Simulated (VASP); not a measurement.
# Mg2Ge in VASP: relaxation of the atoms with PBEsol

Aim: the relaxation of the atoms of Mg2Ge with PBEsol.

Program: VASP 6.6.1. These are calculated values, not measurements. Logs are shortened: lines on timing, memory, paths and dates and some standing lists are left out, and cuts for length are marked.

### Step 1. The slab as given

The cell holds a slab with vacuum, 15 atoms: a = 4.497 Å, b = 4.497 Å, c = 30.523 Å, α = 90.00°, β = 90.00°, γ = 120.00°.

The cell was built by a generator and needn't be a form met in nature.

### Step 2. Relaxation of the atoms, PBEsol

INCAR reads:

```
PREC     = Accurate       # precision mode
ENCUT    = 520            # plane-wave cutoff, eV
EDIFF    = 1E-6           # SCF threshold, eV
ISMEAR   = 0              # smearing method
SIGMA    = 0.03           # smearing width, eV
LREAL    = False          # projectors in reciprocal space
LASPH    = True           # aspherical terms in the spheres
NELM     = 120            # most SCF steps
ALGO     = Fast           # electronic algorithm
ISIF     = 2              # what is computed and relaxed
LWAVE    = False          # write WAVECAR
LCHARG   = False          # write CHGCAR
LDIPOL   = True         
IDIPOL   = 3            
DIPOL    = 0.5 0.5 0.500
GGA      = PS             # functional
IBRION   = 2              # ionic algorithm
NSW      = 90             # ionic steps
EDIFFG   = -0.01          # ionic threshold
KPAR     = 4
```

KPOINTS reads:

```
regular mesh
0
Gamma
  7 7 1
```

POSCAR reads:

```
Mg2Ge
1.0
    4.4971142800      0.0000000000      0.0000000000
   -2.2485571400      3.8946151900      0.0000000000
    0.0000000000      0.0000000000     30.5234075400
Mg Ge
10 5
Direct
    0.0000000000      0.0000000000      0.2293321900
    0.3333330000      0.6666670000      0.2894820500
    0.6666670000      0.3333330000      0.3496286300
    0.0000000000      0.0000000000      0.4097784900
    0.3333330000      0.6666670000      0.4699250700
    0.6666670000      0.3333330000      0.5300749300
    0.0000000000      0.0000000000      0.5902247800
    0.3333330000      0.6666670000      0.6503713700
    0.6666670000      0.3333330000      0.7105212200
    0.0000000000      0.0000000000      0.7706678100
    0.6666670000      0.3333330000      0.2594054900
    0.3333330000      0.6666670000      0.3797019300
    0.0000000000      0.0000000000      0.5000016400
    0.6666670000      0.3333330000      0.6202980700
    0.3333330000      0.6666670000      0.7405945100
```

Potentials or basis: VASP PAW PBE potentials, release 64 (Mg, Ge_d).

Run with:

```bash
$ cat potpaw_PBE.64/Mg/POTCAR potpaw_PBE.64/Ge_d/POTCAR > POTCAR
$ mpirun -np 4 vasp_std > vasp.out
```

OUTCAR:

```text
PREC = Accurate
   ENCUT = 520
   EDIFF = 1E-6
   ISMEAR = 0
   LREAL = False
   LASPH = True
   NELM = 120
   ISIF = 2
   GGA = PS
   IBRION = 2
   NSW = 90
   EDIFFG = -0.01

 ion  position               nearest neighbor table
   1  0.000  0.000  0.229-  11 2.75  11 2.75  11 2.75   2 3.18   2 3.18   2 3.18
   2  0.333  0.667  0.289-  12 2.75  11 2.75  11 2.75  11 2.75   3 3.18   3 3.18   3 3.18   1 3.18
                             1 3.18   1 3.18
   3  0.667  0.333  0.350-  12 2.75  12 2.75  12 2.75  11 2.75   2 3.18   2 3.18   2 3.18   4 3.18
                             4 3.18   4 3.18
   4  0.000  0.000  0.410-  13 2.75  12 2.75  12 2.75  12 2.75   5 3.18   5 3.18   5 3.18   3 3.18
                             3 3.18   3 3.18
   5  0.333  0.667  0.470-  12 2.75  13 2.75  13 2.75  13 2.75   4 3.18   4 3.18   4 3.18   6 3.18
                             6 3.18   6 3.18
   6  0.667  0.333  0.530-  13 2.75  13 2.75  13 2.75  14 2.75   7 3.18   5 3.18   5 3.18   7 3.18
                             7 3.18   5 3.18
   7  0.000  0.000  0.590-  14 2.75  14 2.75  14 2.75  13 2.75   8 3.18   8 3.18   8 3.18   6 3.18
                             6 3.18   6 3.18
   8  0.333  0.667  0.650-  14 2.75  14 2.75  14 2.75  15 2.75   7 3.18   7 3.18   7 3.18   9 3.18
                             9 3.18   9 3.18
   9  0.667  0.333  0.711-  15 2.75  15 2.75  15 2.75  14 2.75  10 3.18  10 3.18  10 3.18   8 3.18
                             8 3.18   8 3.18
  10  0.000  0.000  0.771-  15 2.75  15 2.75  15 2.75   9 3.18   9 3.18   9 3.18
  11  0.667  0.333  0.259-   1 2.75   1 2.75   1 2.75   3 2.75   2 2.75   2 2.75   2 2.75
  12  0.333  0.667  0.380-   2 2.75   3 2.75   3 2.75   3 2.75   5 2.75   4 2.75   4 2.75   4 2.75

  13  0.000  0.000  0.500-   6 2.75   6 2.75   6 2.75   7 2.75   4 2.75   5 2.75   5 2.75   5 2.75

  14  0.667  0.333  0.620-   7 2.75   8 2.75   8 2.75   7 2.75   7 2.75   8 2.75   6 2.75   9 2.75

  15  0.333  0.667  0.741-   9 2.75   9 2.75  10 2.75  10 2.75  10 2.75   9 2.75   8 2.75

  LATTYP: Found a hexagonal cell.
 ALAT       =     4.4971142800
 C/A-ratio  =     6.7873319732

  Lattice vectors:

 A1 = (   4.4971142800,   0.0000000000,   0.0000000000)
 A2 = (  -2.2485571400,   3.8946151900,   0.0000000000)
 A3 = (   0.0000000000,   0.0000000000,  30.5234075400)

Analysis of symmetry for initial positions (statically):
=====================================================================
 Subroutine PRICEL returns:
 Original cell was already a primitive cell.

 Routine SETGRP: Setting up the symmetry group for a
 hexagonal supercell.

 Subroutine GETGRP returns: Found 12 space group operations
 (whereof 12 operations were pure point group operations)
 out of a pool of 24 trial point group operations.

The static configuration has the point symmetry D_3d.

Analysis of symmetry for dynamics (positions and initial velocities):
=====================================================================
 Subroutine PRICEL returns:
 Original cell was already a primitive cell.

 Routine SETGRP: Setting up the symmetry group for a
 hexagonal supercell.

 Subroutine GETGRP returns: Found 12 space group operations
 (whereof 12 operations were pure point group operations)
 out of a pool of 24 trial point group operations.

The dynamic configuration has the point symmetry D_3d.

 Subroutine INISYM returns: Found 12 space group operations
 (whereof 12 operations are pure point group operations),
 and found     1 'primitive' translations

----------------------------------------------------------------------------------------

                                     Primitive cell

  volume of cell :     534.6031

  direct lattice vectors                    reciprocal lattice vectors
     4.497114280  0.000000000  0.000000000     0.222364818  0.128382388  0.000000000
    -2.248557140  3.894615190  0.000000000     0.000000000  0.256764777  0.000000000
     0.000000000  0.000000000 30.523407540     0.000000000  0.000000000  0.032761742

  length of vectors
     4.497114280  4.497114263 30.523407540     0.256764776  0.256764777  0.032761742

  position of ions in fractional coordinates (direct lattice)
     0.000000000  0.000000000  0.229332190
     0.333333000  0.666667000  0.289482050
     0.666667000  0.333333000  0.349628630
[... 66 lines left out ...]
  0.285714  0.285714  0.000000      6.000000
   k-points           NKPTS =      8   k-points in BZ     NKDIM =      8   number of bands    NBANDS=     54
   number of dos      NEDOS =    301   number of ions     NIONS =     15
   total plane-waves  NPLWV = 311040
   dimension x,y,z NGX =    36 NGY =   36 NGZ =  240
   dimension x,y,z NGXF=    72 NGYF=   72 NGZF=  480
   ions per type =              10   5
   NGX,Y,Z   is equivalent  to a cutoff of  13.31, 13.31, 13.07 a.u.
   NGXF,Y,Z  is equivalent  to a cutoff of  26.62, 26.62, 26.14 a.u.
 SYSTEM =  unknown system
   PREC   = accura    normal or accurate (medium, high low for compatibility)
   ISTART =      0    job   : 0-new  1-cont  2-samecut
   ICHARG =      2    charge: 1-file 2-atom 10-const
   ISPIN  =      1    spin polarized calculation?
   LNONCOLLINEAR =      F non collinear calculations
   LSORBIT =      F    spin-orbit coupling
   LASPH  =      T    aspherical Exc in radial PAW
   ENCUT  =  520.0 eV  38.22 Ry    6.18 a.u.   8.36  8.36 56.75*2*pi/ulx,y,z
   NELM   =    120;   NELMIN=  2; NELMDL= -5     # of ELM steps
   EDIFF  = 0.1E-05   stopping-criterion for ELM
   LREAL  =      F    real-space projection
   EDIFFG = -.1E-01   stopping-criterion for IOM
   NSW    =     90    number of steps for IOM
   IBRION =      2    ionic relax: 0-MD 1-quasi-New 2-CG
   NFREE  =      1    steps in history (QN), initial steepest desc. (CG)
   ISIF   =      2    stress and relaxation
   ISYM   =      2    0-nonsym 1-usesym 2-fastsym
   POTIM  = 0.5000    time-step for ionic-motion
   TEBEG  =    0.0;   TEEND  =   0.0 temperature during run
   PSTRESS=    0.0 pullay stress
   NELECT =      90.0000    total number of electrons
   NUPDOWN=      -1.0000    fix difference up-down
   EMIN   =  10.00;   EMAX   =-10.00  energy-range for DOS
   EFERMI =   0.00;   METHOD = LEGACY
   ISMEAR =     0;   SIGMA  =   0.03  broadening in eV -4-tet -1-fermi 0-gaus
   EFERMI_NEDOS =   21; number of points for ismear=-14 and -15
   IALGO  =     68    algorithm
   IMIX   =      4    mixing-type and parameters
     AMIX     =   0.40;   BMIX     =  1.00
     AMIX_MAG =   1.60;   BMIX_MAG =  1.00
  volume/ion in A,a.u.               =      35.64       240.51
  Fermi-wavevector in a.u.,A,eV,Ry     =   0.903952  1.708221 11.117708  0.817128
  Thomas-Fermi vector in A             =   2.027339
   LORBIT       =      0    0 simple, 1 ext, 2 COOP (PROOUT), +10 PAW based schemes
   GGA     = PS    functional components
   LHFCALC =     F    Hartree Fock is set to
   AEXX    =    0.0000 exact exchange contribution
   IVDW    =     0    specifies the selected vdW correction
   LEPSILON=     F    determine dielectric tensor
   LRPA    =     F    only Hartree local field effects (RPA)
 conjugate gradient relaxation of ions
 non-spin polarized calculation
 RMM-DIIS sequential band-by-band and
 Gauss-broadening in eV      SIGMA  =   0.03
  energy-cutoff  :      520.00
  volume of cell :      534.60
 maximum number of plane-waves:     14483
 NGX is ok and might be reduce to    36
   NGX = 17   NGY = 17   NGZ =113

--------------------------------------- Ionic step        1  -------------------------------------------

 number of electron      90.0000044 magnetization

 Free energy of the ion-electron system (eV)
  ---------------------------------------------------
  ext. energy  EPLUGINS =         0.00000000
  ---------------------------------------------------
  free energy    TOTEN  =       -44.67103766 eV

  energy without entropy =      -44.67103766  energy(sigma->0) =      -44.67103766

------------------------ aborting loop because EDIFF is reached ----------------------------------------

  FORCE on cell =-STRESS in cart. coord.  units (eV):
  Direction    XX          YY          ZZ          XY          YZ          ZX
  --------------------------------------------------------------------------------------
  -------------------------------------------------------------------------------------
  Total       -2.0970789     -2.0970789     -0.8202023      0.0000000      0.0000000      0.0000000
  in kB       -6.2848348     -6.2848348     -2.4581030      0.0000000      0.0000000      0.0000000
  external PRESSURE =      -5.0092575 kB  Pullay stress =       0.0000000 kB
[... 128 lines left out ...]
  FREE ENERGIE OF THE ION-ELECTRON SYSTEM (eV)
  ---------------------------------------------------
  free  energy   TOTEN  =       -44.7798233187 eV

  energy  without entropy=      -44.7798233187  energy(sigma->0) =      -44.77982332

 vacuum level on the upper side and lower side of the slab       (xc-potential included)        -0.007         0.000

[... ionic steps 4 to 10 ...]

--------------------------------------- Ionic step       11  -------------------------------------------

 number of electron      90.0000036 magnetization

------------------------ aborting loop because EDIFF is reached ----------------------------------------
[... 93 lines left out ...]
--------------------------------------- Ionic step       13  -------------------------------------------

 number of electron      90.0000035 magnetization

 dipolmoment           0.000000      0.000000     -0.000678 electrons x Angstroem

 Free energy of the ion-electron system (eV)
  ---------------------------------------------------
  ext. energy  EPLUGINS =         0.00000000
  ---------------------------------------------------
  free energy    TOTEN  =       -44.79463934 eV

  energy without entropy =      -44.79463934  energy(sigma->0) =      -44.79463934

 E-fermi :   0.9983     XC(G=0):  -6.0394

 val. band max:        0.8079640748   @ k =   0.0000   0.0000   0.0000
 cond. band min:       1.2099331582   @ k =   0.4286  -0.0000   0.0000
 fundamental gap:      0.4019690835
 Fermi energy:         0.9983210046

 k-point     1 :       0.0000    0.0000    0.0000
  band No.  band energies     occupation
      1     -22.8182      2.00000
      2     -22.8174      2.00000
      3     -22.8174      2.00000
      4     -22.8116      2.00000
      5     -22.8108      2.00000
      6     -22.8108      2.00000
[... 445 lines left out ...]
     53       3.8532      0.00000
     54       4.5322      0.00000

------------------------ aborting loop because EDIFF is reached ----------------------------------------

 vacuum level on the upper side and lower side of the slab       (xc-potential included)        -0.011        -0.004

  FORCE on cell =-STRESS in cart. coord.  units (eV):
  Direction    XX          YY          ZZ          XY          YZ          ZX
  --------------------------------------------------------------------------------------
  -------------------------------------------------------------------------------------
  Total       -1.2672081     -1.2672081     -0.5828703      0.0000000     -0.0000000      0.0000000
  in kB       -3.7977558     -3.7977558     -1.7468315      0.0000000     -0.0000000      0.0000000
  external PRESSURE =      -3.1141144 kB  Pullay stress =       0.0000000 kB
[... 30 lines left out ...]
  FREE ENERGIE OF THE ION-ELECTRON SYSTEM (eV)
  ---------------------------------------------------
  free  energy   TOTEN  =       -44.7946393379 eV

  energy  without entropy=      -44.7946393379  energy(sigma->0) =      -44.79463934

 reached required accuracy - stopping structural energy minimisation

 vacuum level on the upper side and lower side of the slab         4.059         4.066
```

Wall time 22 min (4 MPI ranks of Intel Xeon Platinum 8259CL at 2.50GHz (Skylake/Cascade Lake), shared host); peak memory 0.84 GiB.

Results:

| Item | Value |
| --- | --- |
| Free energy | -44.7946 eV |
| Energy gained by relaxing | 8.2 meV/atom |
| Ionic steps | 13 |
| Largest force after relaxing | 0.009 eV/Å |
| Band gap on the k mesh | 0.40 eV, indirect (least direct gap 0.81 eV) |

Forces in eV/Å, atoms in the order of the input:
```
Mg   0.000  0.000  0.008
Mg   0.000  0.000  0.004
Mg   0.000  0.000  0.005
Mg   0.000  0.000  0.009
Mg   0.000  0.000  0.002
Mg   0.000  0.000 -0.002
Mg   0.000  0.000 -0.009
Mg   0.000  0.000 -0.005
Mg   0.000  0.000 -0.004
Mg   0.000  0.000 -0.008
Ge   0.000  0.000  0.008
Ge   0.000  0.000  0.005
Ge   0.000  0.000  0.000
Ge   0.000  0.000 -0.005
Ge   0.000  0.000 -0.008
```

Step by step:
```
step  energy change (eV)  largest force (eV/Å)  pressure (GPa)
   1              0.0000                0.5282           -0.50
   2             -0.0450                0.4228           -0.48
   3             -0.1088                0.1564           -0.42
   4             -0.1098                0.1707           -0.41
   5             -0.1163                0.1106           -0.39
   6             -0.1213                0.0680           -0.35
   7             -0.1214                0.0737           -0.35
   8             -0.1229                0.0315           -0.33
   9             -0.1232                0.0253           -0.32
  10             -0.1232                0.0260           -0.32
  11             -0.1235                0.0115           -0.32
  12             -0.1235                0.0131           -0.31
  13             -0.1236                0.0092           -0.31
```

Final structure:
```cif
data_structure
_symmetry_space_group_name_H-M 'P 1'
_symmetry_Int_Tables_number 1
_cell_length_a 4.4971
_cell_length_b 4.4971
_cell_length_c 30.5234
_cell_angle_alpha 90.000
_cell_angle_beta 90.000
_cell_angle_gamma 120.000
_cell_volume 534.60
loop_
_atom_site_label
_atom_site_type_symbol
_atom_site_fract_x
_atom_site_fract_y
_atom_site_fract_z
_atom_site_occupancy
Mg1 Mg 0.00000 0.00000 0.23450 1
Mg2 Mg 0.33333 0.66667 0.28957 1
Mg3 Mg 0.66667 0.33333 0.34849 1
Mg4 Mg 0.00000 0.00000 0.40940 1
Mg5 Mg 0.33333 0.66667 0.46983 1
Mg6 Mg 0.66667 0.33333 0.53017 1
Mg7 Mg 0.00000 0.00000 0.59060 1
Mg8 Mg 0.33333 0.66667 0.65151 1
Mg9 Mg 0.66667 0.33333 0.71044 1
Mg10 Mg 0.00000 0.00000 0.76550 1
Ge1 Ge 0.66667 0.33333 0.25638 1
Ge2 Ge 0.33333 0.66667 0.37943 1
Ge3 Ge 0.00000 0.00000 0.50000 1
Ge4 Ge 0.66667 0.33333 0.62057 1
Ge5 Ge 0.33333 0.66667 0.74362 1
```

Levels at points of the mesh, in eV from the valence-band top:
| k point | band 42 | band 43 | band 44 | band 45 | band 46 | band 47 | band 48 | band 49 |
| --- | --- | --- | --- | --- | --- | --- | --- | --- |
| (0.00, 0.00, 0.00) | -0.16 | -0.16 | 0.00 | 0.00 | 0.81 | 1.19 | 1.29 | 1.42 |

Caveat: the PAW data sets were made with another functional, which shifts forces and pressure a little.
